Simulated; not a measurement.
**NiTe2: a single-point run**

The task is a single-point run on NiTe2. The structure is shown as the input types it. The cell is built on a prototype (CdI2 type) and needn't be the phase found in nature.

Computed with an electronic-structure code (density functional or hybrid calculation with the settings of its input, plane waves (as first typed), unless a step's input says otherwise).

2 further runs of the same task are left out: 1 for a known fault of the program, 1 that didn't finish.

## (1) The starting structure

The structure is trigonal, space group P-3m1 (No. 164). The conventional cell has a = 3.844 Å, b = 3.844 Å, c = 5.313 Å, α = 90.00°, β = 90.00°, γ = 120.00°. Ni (site symmetry -3m) has 6 Te at 2.57 Å as nearest neighbours. Te (site symmetry 3m) has 3 Ni at 2.57 Å as nearest neighbours.

As a file:

```cif
data_structure
_symmetry_space_group_name_H-M 'P 1'
_symmetry_Int_Tables_number 1
_cell_length_a 3.8441
_cell_length_b 3.8441
_cell_length_c 5.3129
_cell_angle_alpha 90.000
_cell_angle_beta 90.000
_cell_angle_gamma 120.000
_cell_volume 67.99
loop_
_atom_site_label
_atom_site_type_symbol
_atom_site_fract_x
_atom_site_fract_y
_atom_site_fract_z
_atom_site_occupancy
Ni1 Ni 0.00000 0.00000 0.00000 1
Te1 Te 0.33333 0.66667 0.24526 1
Te2 Te 0.66667 0.33333 0.75474 1
```

## (2) Input and run

input.yaml reads:

```yaml
crystal:
  lattice:
    - [3.8441491714, 0.0, 0.0]
    - [-1.9220745857, 3.3291308383, 0.0]
    - [0.0, 0.0, 5.3128833827]
  atoms:
    - { symbol: Ni, position: [0.0, 0.0, 0.0] }
    - { symbol: Te, position: [0.3333333333, 0.6666666667, 0.245261659] }
    - { symbol: Te, position: [0.6666666667, 0.3333333333, 0.754738341] }
kpoints:
  mp_grid: { grid: [6, 6, 4] }
hamiltonian:
  xc: pbe
scf:
  occupations: { method: fermi_dirac, width: 0.02 }
  n_extra_bands: 4
  max_iter: 51
output:
  forces: true
  stress: true
  eigenvalues: true
basis:
  ecutrho_ratio: 1
```

Command:

```bash
> dft run input.yaml --threads 4 --pin off --max-ram 3686MiB --backend cpu --events-out ev --progress --plain --runs-dir out
```

The log of the run, shortened:

```text
Warning: basis.ecutrho_ratio = 1 (ecutrho = 420 eV) is below the records' recommended 1680 eV
settings of this run that can trade accuracy for cost: basis.ecutrho_ratio < 4. Do not mix this run's numbers with those of runs without the same settings; the input reference describes each key
Warning: RAYON_NUM_THREADS=4 ignored (pool sized by the plan → 4); use --threads N
scf.n_extra_bands = 4 over 25 filled bands (N_el = 50.0): the run solves 29 bands
[...]
Pseudopotentials: kind: paw
Pseudopotential: Ni, paw, valence charge 18, recommended cutoff 420 eV (normal), Ni.paw
Pseudopotential: Te, paw, valence charge 16, recommended cutoff 420 eV (normal), Te.paw
Functional definition: PBE
[...]
Crystal: 3 atoms, lattice volume = 67.993 Å³
Basis set: ecut = 420 eV, 1313 PW (Γ), exchange–correlation on 40×40×60 points (8 copies of the dense FFT grid, shifted against one another)
Bands: 29, of which v1, the nominal top of the filled ones, is band 25 counted from 1 (24 counted from 0)
Symmetry: 12 space group operations
Space group: P-3m1 (ITA 164), of the structure as read, at distance tolerance 4.1e-5 Å
k-points: 24 of 144
[...]
SCF iter   1: F=—  HF=-19802.096329 eV  |F-HF|=—  |Δ(HF+E_count)|=         —  Δρ=1.36e-2  dr2=9.19e-2  ethr=1.77e-3  ⟨swp⟩=6.5  Hψ=2984  notcnv=0
[...]
SCF iter   8: F=-19802.089154 eV  HF=-19802.089154 eV  |F-HF|=8.84e-9  |Δ(HF+E_count)|=   3.99e-8  Δρ=4.12e-6  dr2=1.32e-8  ethr=2.00e-10  ⟨swp⟩=5.7  Hψ=2588  notcnv=0
[...]
SCF converged after 8 iterations
Free energy (F): -19802.089154 eV
[...]
E sigma→0 (E₀):  -19802.086783 eV
Entropy (-TS):   -0.004742 eV (-1.581 meV/atom)
Fermi energy:    12.427371 eV
[...]
--- Forces (eV/Å), atoms counted from 1 ---
  atom   1  Ni     0.00000000     0.00000000     0.00000000
  atom   2  Te     0.00000000     0.00000000     0.25830075
  atom   3  Te    -0.00000000    -0.00000000    -0.25830075
[...]
--- Stress (GPa, compression-positive) ---
       16.270064       0.000000       0.000000
        0.000000      16.270064       0.000000
        0.000000      -0.000000      15.401580
  P = ⅓ Tr σ = 15.9806 GPa (159.806 kbar)
--- Band table (eV; the first three rows and the last of 24) ---
[...]
settings of this run that can trade accuracy for cost: basis.ecutrho_ratio < 4. Do not mix this run's numbers with those of runs without the same settings; the input reference describes each key
```

It took 7 s on 4 threads of an x86-64 CPU, shared host; peak memory 0.42 GiB.

## (3) Can this be trusted?

The run converged and reported no error, with warnings (cutoff below recommended). It gives a pressure of 16 GPa, which is large; a structure far from rest gives such values too, whatever the setting.

The suspect setting: basis.ecutrho_ratio is 1. The density cutoff must be at least four times the energy cutoff of the waves.

The test: delete basis.ecutrho_ratio (the default then holds).

## (4) A check with that setting changed

Other changes include scf.max_iter, output requests.

input.yaml: that of step 2 with these lines changed.

```diff
@@ -16,3 +16,2 @@
   n_extra_bands: 4
-  max_iter: 51
 output:
@@ -21,3 +20,5 @@
   eigenvalues: true
-basis:
-  ecutrho_ratio: 1
+  write_density: true
+  write_potential: true
+  elf: true
+  volumetric_format: npy
```

Command:

```bash
> dft run input.yaml --threads 4 --pin off --max-ram 3686MiB --backend cpu --events-out ev --progress --plain --runs-dir out
```

The main lines of its log:

```text
[...]
Basis set: ecut = 420 eV, 1313 PW (Γ), exchange–correlation on 54×54×72 points (8 copies of the dense FFT grid, shifted against one another)
[...]
k-points: 24 of 144
[...]
SCF iter   1: F=—  HF=-19800.282737 eV  |F-HF|=—  |Δ(HF+E_count)|=         —  Δρ=3.54e-3  dr2=5.76e-3  ethr=1.77e-3  ⟨swp⟩=6.5  Hψ=2990  notcnv=0
preconditioner: auto → LDOS  [insulator: Δε(μ)=0.175 eV  Ē_g=7.534 eV  σ=0.020 eV  W_gap=0.61  n_scr=22 (ndim 8)  ℏωp=21.1 eV  f_vac=0.014  D(μ)=3.83/eV (n_scr^D=34)  ε∞_Penn≈8.9  β→1.0]
SCF iter   2: F=—  HF=-19800.282698 eV  |F-HF|=—  |Δ(HF+E_count)|=   3.90e-5  Δρ=1.79e-3  dr2=1.76e-3  ethr=1.15e-5  ⟨swp⟩=2.0  Hψ=1340  notcnv=0  defer=2
[...]
SCF iter   6: F=—  HF=-19800.282605 eV  |F-HF|=—  |Δ(HF+E_count)|=   1.50e-5  Δρ=2.53e-5  dr2=2.92e-7  ethr=3.20e-8  ⟨swp⟩=2.0  Hψ=932  notcnv=0  defer=2
SCF iter   7: F=-19800.282606 eV  HF=-19800.282606 eV  |F-HF|=2.39e-9  |Δ(HF+E_count)|=   1.99e-7  Δρ=7.85e-6  dr2=4.40e-8  ethr=2.00e-10  ⟨swp⟩=10.3  Hψ=5398  notcnv=0
[...]
SCF converged after 7 iterations
Free energy (F): -19800.282606 eV
[...]
E sigma→0 (E₀):  -19800.280232 eV
[...]
Fermi energy:    12.426871 eV
[...]
  P = ⅓ Tr σ = 2.1349 GPa (21.349 kbar)
[...]
```

Wall time 7.9 s (4 threads of an x86-64 CPU, shared host); peak memory 0.42 GiB.

Density in a lattice plane of the grid's cell (edges 3.84 and 5.31 Å, at 0.000 of the third edge), which holds Ni.

Values in e/Å³, 12 rows by 8 columns:
```
13.20  3.13  0.37  0.24  0.23  0.24  0.37  3.14
 0.76  0.42  0.27  0.31  0.34  0.31  0.27  0.42
 0.15  0.16  0.21  0.32  0.40  0.32  0.21  0.16
 0.07  0.08  0.14  0.24  0.31  0.24  0.14  0.08
 0.03  0.04  0.08  0.15  0.19  0.15  0.08  0.04
 0.02  0.03  0.06  0.11  0.14  0.11  0.06  0.03
 0.03  0.04  0.08  0.15  0.19  0.15  0.08  0.04
 0.07  0.08  0.14  0.24  0.31  0.24  0.14  0.08
 0.15  0.16  0.21  0.32  0.40  0.32  0.21  0.16
 0.76  0.42  0.27  0.31  0.34  0.31  0.27  0.42
13.20  3.14  0.37  0.24  0.23  0.24  0.37  3.13
60.69 10.78  0.48  0.21  0.17  0.21  0.48 10.78
```
Columns run along the first of these edges and rows up along the second, over one cell in 8 and 12 even steps from the bottom left corner. Atoms in the plane (fractional): Ni at (0.00, 0.00).

ELF in the same plane.

Ten even steps from '0' (0.02) to '9' (0.73):
```
764322344444322346
543223555555532234
322235676667753222
222356776667765322
222457777677775422
122356777777765322
111235677777653211
000123566666532100
000012234443221000
000001223332210000
000012234443221000
000123566666532100
111235677777653211
122356777777765322
222457777677775422
222356776667765322
322235776667653222
543223555555532234
764322344444322346
985322333333322358
```
Columns run along the first of these edges and rows up along the second, over one cell in 18 and 20 even steps from the bottom left corner. Atoms in the plane (fractional): Ni at (0.00, 0.00).

Both are smooth fields of the valence electrons: close to the nuclei they are not physical.

The highest ELF values outside the cores: 0.67 beside Te, off the lines to its neighbours, 1.3 Å from Te.

| run | ending | energy change | pressure (GPa) | gap (eV) | force (eV/Å) | cycles | time |
| --- | --- | --- | --- | --- | --- | --- | --- |
| first try | converged | -602.2 meV/atom | 16.0 | 0.00 | 0.26 | 8 | 7 s |
| second try | converged | 0 | 2.1 | 0.00 | 0.18 | 7 | 7.9 s |

## (5) Outcome

| quantity | value |
| --- | --- |
| first try | converged, 8 SCF cycles |
| fault in the input | density grid too coarse |
| second try | converged, 7 SCF cycles |
| energy (zero set by the potentials) | -19800.2826 eV |
| pressure | 2.13 GPa |
| gap on the mesh | none (metal on this mesh) |
| largest force | 0.184 eV/Å |

**Reading.** Both runs converge, but the first lies -602.2 meV/atom from the second; on mending, the pressure goes from 16.0 to 2.1 GPa, the largest force goes from 0.26 to 0.18 eV/Å. The second, on usual settings, is the one to trust of the two, though its own convergence isn't tested here. The largest force in the second run is 0.184 eV/Å, so the atoms are not at their relaxed places. The reference leaves spin out although Ni can carry a moment, so its state need not be the lowest.
